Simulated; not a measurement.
## Strain and the gap of ZrS₂ (CdI2 type)

ZrS₂ (CdI2 type), relaxed with r2SCAN+rVV10. It is trigonal, P-3m1 (No. 164); a = 3.674 Å, c = 5.857 Å in the conventional setting, 22.83 Å³ an atom. Zr is surrounded by 6 S at 2.57 Å; S is surrounded by 3 Zr at 2.57 Å.

The axes x, y and z are those of this cell:
```
CELL_PARAMETERS angstrom
3.67440 0.00000 0.00000
-1.83720 3.18212 0.00000
0.00000 0.00000 5.85686
ATOMIC_POSITIONS crystal
Zr 0.00000 0.00000 0.00000
S 0.33333 0.66667 0.24623
S 0.66667 0.33333 0.75377
```

Unstrained: The PBE gap is indirect, 0.877 eV (k = (-0.089, 0.042, 0) to L), below the direct gap of 1.502 eV at Γ. r2SCAN gives an indirect gap of 1.181 eV, from k = (-0.089, 0.042, 0) to L; the least direct gap is 1.811 eV at Γ. The HSE06 gap is indirect, 1.666 eV (k = (-0.089, 0.042, 0) to L), below the direct gap of 2.381 eV at Γ. Meshes: PBE 12×12×4, r2SCAN 12×12×4, HSE06 6×6×4. Strains are changes of length per length, and xy shears are angles. After each strain the atoms were relaxed again with r2SCAN+rVV10 within the symmetry that the strain leaves, so tilts or polar shifts that break it weren't tested; points keep the names that they have in the unstrained zone. Spin-unpolarised throughout; all numbers are computed.

Changes of the least gap in eV (an overlap counts as a negative gap):
```
                                                      strain  volume change (%)  space group     PBE  r2SCAN   HSE06
epitaxial -5.0 % in the xy plane, free normal strain +2.13 %               -7.8        P-3m1  -0.559  -0.564  -0.634
                 xy shear, engineering strain (angle) -5.0 %               -0.1          P-1  -0.100  -0.108  -0.117
                            isotropic +1.5 % on every length               +4.6        P-3m1  +0.153  +0.155  +0.174
                                     uniaxial -0.5 % along x               -0.5         C2/m  -0.028  -0.029  -0.033
                            isotropic -1.0 % on every length               -3.0        P-3m1  -0.120  -0.122  -0.137
```

Epitaxial -5.0 % in the xy plane, free normal strain +2.13 %. HSE06: the gap goes from 1.666 to 1.032 eV (-0.634 eV); the edges go from (-0.089, 0.042, 0) → L to Γ → L. Stress change with PBE, compression positive: xx +9.39, yy +9.39, zz +0.41 GPa.

Xy shear, engineering strain (angle) -5.0 %. HSE06: the gap goes from 1.666 to 1.549 eV (-0.117 eV); the L points, equivalent before, split by 187 meV, and the conduction bottom lies at those like (1/2, 1/2, 1/2); the edges go from (-0.089, 0.042, 0) → L to (-0.073, -0.021, -0.005) → L. Stress change with PBE, compression positive: xx -0.01, yy +0.20, zz -0.02, xy +2.60, xz -0.16 GPa.

Isotropic +1.5 % on every length. HSE06: the gap goes from 1.666 to 1.840 eV (+0.174 eV); the edges go from (-0.089, 0.042, 0) → L to Γ–K (0.17) → L. Stress change with PBE, compression positive: xx -2.35, yy -2.35, zz -0.75 GPa.

Uniaxial -0.5 % along x, other directions held. HSE06: the gap goes from 1.666 to 1.633 eV (-0.033 eV); the L points, equivalent before, split by 16 meV, and the conduction bottom lies at those like (0, 1/2, 1/2). Stress change with PBE, compression positive: xx +0.66, yy +0.12, zz +0.04, yz -0.03 GPa.

Isotropic -1.0 % on every length. HSE06: the gap goes from 1.666 to 1.529 eV (-0.137 eV); the edges go from (-0.089, 0.042, 0) → L to (-0.068, 0.031, 0) → L. Stress change with PBE, compression positive: xx +1.78, yy +1.78, zz +0.64 GPa.

Where an edge lies off the special points, it is a point of the mesh or the k point where a search put PBE's edge or least direct gap, reused for the other functionals, whose own edges may lie a little apart.

Coordinates of k points refer to the reciprocal vectors of the primitive cell of the runs.

The meshes of the hybrids are coarse, so their gaps aren't converged to the digits shown.

Wall time of the runs with 3 atoms in the input: PBE single point (6 runs), 1.6 to 6.8 s each; r2SCAN single point (6 runs), 3.5 to 14 s each; HSE06 single point (6 runs), 56 s to 1.8 min each. They ran on 2 threads of Intel Xeon Platinum 8488C (Sapphire Rapids). Launch command: `dft run input.yaml --threads 2 --pin off --max-ram 2211MiB --backend cpu --events-out ev --progress --plain --runs-dir out`. Each time covers all that its run computed. The hosts were shared with other jobs. The program was a development build.
